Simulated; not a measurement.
Method: DFT PBE, scalar-relativistic, plane waves, PAW. Settings: cutoff 420 eV, Γ-centred meshes spaced at most about 0.3 Å⁻¹ (2π included), Gaussian smearing. No spin polarisation in the final relaxations.

Temperature and zero-point effects are left out.

Two forms of Zn3CdSe4 were relaxed alike.

A.

```
CELL_PARAMETERS angstrom
-2.92482 2.92482 5.83411
2.92482 -2.92482 5.83411
2.92482 2.92482 -5.83411
ATOMIC_POSITIONS crystal
Zn 0.00000 0.00000 0.00000
Zn 0.25000 0.75000 0.50000
Zn 0.75000 0.25000 0.50000
Cd 0.50000 0.50000 0.00000
Se 0.10616 0.10616 0.47358
Se 0.36742 0.89384 0.00000
Se 0.63258 0.63258 0.52642
Se 0.89384 0.36742 0.00000
```

B.

```
CELL_PARAMETERS angstrom
4.12052 0.00000 0.00000
-2.06026 3.56848 0.00000
0.00000 0.00000 13.62398
ATOMIC_POSITIONS crystal
Zn 0.66667 0.33333 0.75036
Zn 0.33333 0.66667 0.50878
Zn 0.33333 0.66667 0.99132
Cd 0.66667 0.33333 0.25392
Se 0.66667 0.33333 0.44978
Se 0.66667 0.33333 0.93296
Se 0.33333 0.66667 0.17323
Se 0.33333 0.66667 0.69137
```

Question: Which would you expect to be lower, and how large is the difference?

Answer: A is lower, by 15 meV/atom. A has Zn and Cd ordered on zinc blende sites, space group I-42m (No. 121), 25.0 Å³/atom and a gap of 0.93 eV on its mesh; B has Zn and Cd ordered on wurtzite sites, space group P3m1 (No. 156), 25.0 Å³/atom and a gap of 0.78 eV. In A, around Zn on a site of symmetry -42m lie 4 Se at 2.48 Å; around Cd lie 4 Se at 2.66 Å; Se is surrounded by 3 Zn at 2.48–2.50 Å and 1 Cd at 2.66 Å; 1 more site not described. In B, around Zn on its first site lie 4 Se at 2.49–2.51 Å; Cd is surrounded by 4 Se at 2.62–2.67 Å; Se on its first site has 3 Zn at 2.51 Å and 1 Cd at 2.67 Å; 5 more sites not described. Both come from invented guesses.

Kohn–Sham gaps at this level usually fall short of measured ones. Cells relaxed within their symmetry can be saddle points.

Run times: of two of the runs behind this (PBE cell relaxation; inputs of 8 atoms), the shorter needed 3.1 min of wall time and the longer 4.3 min, on one thread of Arm Neoverse V2. Launch command: `dft run input.yaml --threads 1 --pin off --max-ram 2560MiB --backend cpu --events-out ev --progress --plain --runs-dir out`. The hosts were shared, and the program was a development build.
